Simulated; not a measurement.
This run works on a generated trial structure, not on a known crystal.

Input and command of a plane-wave DFT calculation:

```yaml
crystal:
  lattice:
    - [5.1020210777, 0.0, 0.0]
    - [-2.5510105388, 4.4184798639, 0.0]
    - [0.0, 0.0, 2.6601674563]
  atoms:
    - { symbol: Mo, position: [0.0, 0.0, 0.5] }
    - { symbol: Rh, position: [0.5, 0.0, 0.0] }
    - { symbol: Rh, position: [0.0, 0.5, 0.0] }
    - { symbol: Rh, position: [0.5, 0.5, 0.0] }
basis:
  ecutwfc: 420
kpoints:
  mp_grid: { grid: [12, 12, 18] }
hamiltonian:
  xc: pbe
scf:
  occupations: { method: gaussian, width: 0.1 }
output:
  forces: true
  stress: true
  eigenvalues: true
relax:
  adjacent_minimum: "off"
  f_tol: 0.01
  max_steps: 80
  cell: { stress_tol: 0.05 }
```

```bash
dft run input.yaml --threads 1 --pin off --max-ram 2560MiB --backend cpu --events-out ev --progress --plain --runs-dir out
```

Processor: Arm Neoverse V1, 1 thread, on a host shared with other jobs.

How long does it run, and how much memory does it take?

About 2.3 min, peak memory 0.58 GiB. It solves 39 bands at 190 k points (after reduction by symmetry) with about 1215 plane waves (on the last cell), in 38 SCF iterations over 6 ionic steps.
